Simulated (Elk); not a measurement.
# Structural energies of virtual metals along a row

Elk 11.2.3 (with local patches), all-electron APW+lo under LDA, scalar-relativistic bands without spin–orbit coupling, R·Kmax = 7.5, k spacing 0.17 Å⁻¹, smearing 0.05 to 0.08 eV. Each row is a metal of one kind of atom with the nuclear charge Z (fractional values are virtual atoms), in bcc, fcc and hcp (c/a = 1.62) at the volume given, which was set and not relaxed, so trends mix Z with V. N(EF) comes from the interpolated density of states. Spin is left out. Energies are extrapolated to zero smearing and carry up to 10 meV/atom of mesh noise.

```csv
Z,V (Å³/atom),fcc − bcc (meV/atom),hcp − bcc (meV/atom),N(EF) bcc (states/eV),sphere radius (bohr)
72.96,19.42,?,286,1.64,2.60
75.99,14.29,?,-889,1.31,2.38
76.81,15.19,-669,-634,2.16,2.43
76.91,12.75,-878,-785,1.78,2.29
77.42,15.74,?,-277,2.06,2.45
80.33,26.57,-5,10,0.37,2.60
80.99,29.58,16,1,0.45,2.60
81.35,27.84,-14,11,0.46,2.60
```

Problem. Give the missing entry: row "77.42", column "fcc − bcc (meV/atom)".

Solution. -366.

Problem. Fill in "fcc − bcc (meV/atom)" for the row "75.99".

Solution. -754.

Problem. Give the missing entry: row "72.96", column "fcc − bcc (meV/atom)".

Solution. 206.

Run times: 24 timed runs behind this needed 23 s to 2.1 min of wall time each (median 49 s), on one thread of Arm Neoverse N1 or Arm Neoverse V2. Launch command: `OMP_NUM_THREADS=1 elk`. The hosts were shared, so the times are rough.
